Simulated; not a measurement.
All numbers below come from an electronic-structure code, DFT PBE, scalar-relativistic, plane waves, PAW. Settings: cutoff 420 eV, Γ-centred meshes spaced at most about 0.3 Å⁻¹, and about 0.25 Å⁻¹ or finer for metals (2π included), Gaussian smearing. No spin polarisation.

Each guess is relaxed in cell and atoms at zero pressure, on a coarse mesh first where it starts far from rest and then on a converged one. The steps can't lower the symmetry of the start, but it can rise. Energies are static (0 K, no zero-point motion).

Two unrelaxed guesses for TaAl₂N₃:

A.

```yaml
crystal:
  lattice:
    - [3.35073, 0.00000, 0.00000]
    - [-1.67536, 2.90182, 0.00000]
    - [0.00000, 0.00000, 16.21937]
  atoms:
    - { symbol: Ta, position: [0.00000, 0.00000, 0.41667] }
    - { symbol: Ta, position: [0.00000, 0.00000, 0.58333] }
    - { symbol: Al, position: [0.00000, 0.00000, 0.75000] }
    - { symbol: Al, position: [0.00000, 0.00000, 0.08333] }
    - { symbol: Al, position: [0.00000, 0.00000, 0.91667] }
    - { symbol: Al, position: [0.00000, 0.00000, 0.25000] }
    - { symbol: N, position: [0.33333, 0.66667, 0.83333] }
    - { symbol: N, position: [0.33333, 0.66667, 0.16667] }
    - { symbol: N, position: [0.33333, 0.66667, 0.50000] }
    - { symbol: N, position: [0.66667, 0.33333, 0.00000] }
    - { symbol: N, position: [0.66667, 0.33333, 0.33333] }
    - { symbol: N, position: [0.66667, 0.33333, 0.66667] }
```

B.

```yaml
crystal:
  lattice:
    - [3.13899, 0.00000, 0.00000]
    - [-1.56949, 2.71844, 0.00000]
    - [0.00000, 0.00000, 9.24067]
  atoms:
    - { symbol: Ta, position: [0.33333, 0.66667, 0.50000] }
    - { symbol: Al, position: [0.33333, 0.66667, 0.16667] }
    - { symbol: Al, position: [0.33333, 0.66667, 0.83333] }
    - { symbol: N, position: [0.00000, 0.00000, 0.00000] }
    - { symbol: N, position: [0.00000, 0.00000, 0.33333] }
    - { symbol: N, position: [0.00000, 0.00000, 0.66667] }
```

Question: Do they relax into the same structure? If not, which is lower?

Answer: No. A ends lower, by 230 meV/atom. A: P-6m2 at 13.1 Å³/atom → P-6m2 at 9.4 Å³/atom; B: P-6m2 at 13.1 Å³/atom → P-6m2 at 9.7 Å³/atom. Counting N atoms around Al and Ta (those within 1.25 times the shortest such distance or 1.15 times the sum of covalent radii), the end of A and the end of B both have Ta 6, Al 6. End of A. Conventional cell: a = 2.886 Å, c = 15.661 Å. Ta is surrounded by 6 N at 2.23–2.25 Å, 1 Al at 2.69 Å and 7 Ta at 2.89–2.95 Å; around Al on its first site lie 6 N at 2.04–2.07 Å, 1 Al at 2.44 Å and 1 Ta at 2.69 Å; N on a site of symmetry 3m is surrounded by 6 Al at 2.06–2.07 Å; 4 more sites not described. End of B. Conventional cell: a = 2.892 Å, c = 8.064 Å. Ta has 6 N at 2.22 Å, 2 Al at 2.74 Å and 6 Ta at 2.89 Å; Al is surrounded by 6 N at 2.10–2.11 Å, 1 Al at 2.59 Å and 1 Ta at 2.74 Å; N on a site of symmetry -6m2 has 6 Al at 2.11 Å; 1 more site not described.

Cells without such a test can be saddle points. Shaken at random and relaxed again, the end of B falls into a cell with space group R3m (No. 160), 0.40 eV/atom lower and the lowest form computed, so it is a saddle point or a shallow minimum. These runs have no spin–orbit coupling, which can matter for Ta. Some types were kept out of the candidates beforehand, so the set may lack a known form.
